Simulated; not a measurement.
**Si2N2O at a changed volume: Quadrupolar parameters**

The cell is a measured structure from the Crystallography Open Database (COD), relaxed with PBE at fixed cell and then changed (volume scaled by 0.96, ions relaxed).

Space group Cmc2_1 (No. 36); a = 8.7491, b = 5.4188, c = 4.7835 Å.

| site | Wyckoff | site symmetry | x | y | z |
| --- | --- | --- | --- | --- | --- |
| Si | 8b | 1 | 0.1738 | 0.8431 | 0.7234 |
| N | 8b | 1 | 0.2067 | 0.8723 | 0.3716 |
| O | 4a | m.. | 0.5000 | 0.2554 | 0.7940 |

One atom of each set is listed; the run and its k-mesh use a cell of 10 atoms with edges of 5.15, 5.15, 4.78 Å.

Level of theory: DFT, PBE, plane waves and PAW, scalar-relativistic, 420 eV cutoff, Γ-centred 7×7×6 k-points, Fermi–Dirac smearing 0.02 eV.

C_Q = eQV_zz/h, which is 24.18 MHz for Q = 1 b and V_zz = 10²¹ V/m²; η = (V_xx − V_yy)/V_zz.

¹⁴N: I = 1, Q = 20.44 mb; O-17: I = 5/2, Q = -25.58 mb. Quadrupole moments are those of Pyykkö's year-2017 table.

Task: Give the quadrupolar parameters of the distinct sites.

Result: 

```
site  atoms                        first shell  V_xx, V_yy, V_zz (10²¹ V/m²)     η  C_Q (MHz)
  Si      4  1 O at 1.63 Å, 3 N at 1.71–1.72 Å             0.17, 0.53, -0.70  0.52          –
   N      4                3 Si at 1.71–1.72 Å             2.19, 2.34, -4.53  0.03      -2.24
   O      2         2 Si at 1.63 Å, angle 138°            -3.26, -4.81, 8.06  0.19      -4.99
```

At N V_zz stands upright on the plane through its three neighbours (within 1°). At O V_zz runs parallel to the line that joins its two neighbours (within 1°).

Si has no stable isotope with a ground-state quadrupole moment in the table, so no C_Q is given.

At this changed cell the PBE pressure is 8 GPa.

Timing: the run behind this (10 atoms in its input) took 24 s (wall time) on 4 threads of Intel Xeon Platinum 8488C (Sapphire Rapids), with a peak memory of 0.61 GiB. Command: `dft run input.yaml --threads 4 --pin off --max-ram 8192MiB --backend cpu --events-out ev --progress --plain --runs-dir out`. The host was shared with other jobs. The program was a development build.
